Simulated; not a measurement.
Computed with DFT PBE, scalar-relativistic, plane waves, PAW. Settings: cutoff 420 eV, Γ-centred meshes spaced at most about 0.3 Å⁻¹, and about 0.25 Å⁻¹ or finer for metals (2π included), Gaussian smearing. No spin polarisation.

These are static total energies at zero pressure.

Two relaxed structures of GaBi₂O₃:

A.

```cif
data_structure
_symmetry_space_group_name_H-M 'Immm'
_symmetry_Int_Tables_number 71
_cell_length_a 3.5562
_cell_length_b 3.7982
_cell_length_c 14.8561
_cell_angle_alpha 90.000
_cell_angle_beta 90.000
_cell_angle_gamma 90.000
_cell_volume 200.66
loop_
_atom_site_label
_atom_site_type_symbol
_atom_site_symmetry_multiplicity
_atom_site_Wyckoff_symbol
_atom_site_fract_x
_atom_site_fract_y
_atom_site_fract_z
_atom_site_occupancy
Ga1 Ga 2 a 0.00000 0.00000 0.00000 1
Bi1 Bi 4 i 0.00000 0.00000 0.65692 1
O1 O 4 i 0.00000 0.00000 0.80862 1
O2 O 2 d 0.00000 0.50000 0.00000 1
```

B.

```cif
data_structure
_symmetry_space_group_name_H-M 'Immm'
_symmetry_Int_Tables_number 71
_cell_length_a 3.8404
_cell_length_b 3.9320
_cell_length_c 14.3710
_cell_angle_alpha 90.000
_cell_angle_beta 90.000
_cell_angle_gamma 90.000
_cell_volume 217.01
loop_
_atom_site_label
_atom_site_type_symbol
_atom_site_symmetry_multiplicity
_atom_site_Wyckoff_symbol
_atom_site_fract_x
_atom_site_fract_y
_atom_site_fract_z
_atom_site_occupancy
Ga1 Ga 2 b 0.50000 0.00000 0.00000 1
Bi1 Bi 4 j 0.50000 0.00000 0.65660 1
O1 O 2 a 0.00000 0.00000 0.00000 1
O2 O 4 i 0.00000 0.00000 0.76283 1
```

Question: Which is lower in energy, and by how much?

Answer: B is lower, by 98 meV/atom. A has space group Immm (No. 71), 16.7 Å³/atom and no gap on its mesh; B has space group Immm (No. 71), 18.1 Å³/atom and no gap. Counting O atoms around Bi and Ga (those within 1.25 times the shortest such distance or 1.15 times the sum of covalent radii, 1.27 where that leaves under three; a plus sign parts nearer from farther groups), A has Ga 2, Bi 1+4 and B has Ga 2, Bi 4. Both come from invented guesses. The lowest form computed isn't among them: it has space group P-4m2 (No. 115), 18.5 Å³/atom and lies 104 meV/atom below the best shown.

No dispersion correction is applied, so the spacing and binding between layers, chains or molecules are poorly described (Immm at 16.7 Å³/atom, Immm at 18.1 Å³/atom), and this can change margins and order among such cells. These runs have no spin–orbit coupling, which can matter for Bi. In Immm at 16.7 Å³/atom, Immm at 18.1 Å³/atom an odd number of electrons in the primitive cell allows no gap without spin; a larger cell or a magnetic state could open one. Cells relaxed within their symmetry can be saddle points. Some types were kept out of the candidates beforehand, so the set may lack a known form.
